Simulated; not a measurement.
**Structures of LiScIn: which is lowest?**

Plane-wave DFT with scalar-relativistic PAW potentials, cutoff 420 eV, Γ-centred meshes chosen by cell and gap, Gaussian smearing with energies taken to zero width. Every cell was relaxed (cell and atoms) in a run of its own, within the symmetry of its start. Functional: PBE.

Relaxed structures (starts from databases or built by putting these elements on another compound's sites):
A. P4/nmm, 6 atoms in the computed cell, a = 4.244 Å, c = 7.893 Å; sites (symmetry × multiplicity) Li 4mm × 2, Sc -4m2 × 2, In 4mm × 2; start: built
B. P6_3/mmc, 6 atoms in the computed cell, a = 5.057 Å, c = 5.941 Å; sites (symmetry × multiplicity) Li -3m. × 2, Sc -6m2 × 2, In -6m2 × 2; start: built

Task: Rank them by energy. Could pressure change the order?

Result:
| structure | group | E − E(lowest) (meV/atom) | V (Å³/atom) | gap on mesh (eV) |
| --- | --- | --- | --- | --- |
| B | P6_3/mmc | 0.0 | 21.93 | 0.00 |
| A | P4/nmm | 212 | 23.70 | 0.00 |

B is lowest, 212 meV/atom under A. The lowest is also the densest of these, so pressure wouldn't bring one of the others in at first order. Other structures may lie lower than all of these, and vibrations aren't counted.

Of two timed runs behind this (PBE cell relaxation; inputs of 6 atoms), the shorter took 86 s of wall time and the longer 4 min, on one thread of Arm Neoverse V1. Launch command: `dft run input.yaml --threads 1 --pin off --max-ram 2560MiB --backend cpu --events-out ev --progress --plain --runs-dir out`. The hosts were shared, so the times are rough. The program was a development build.
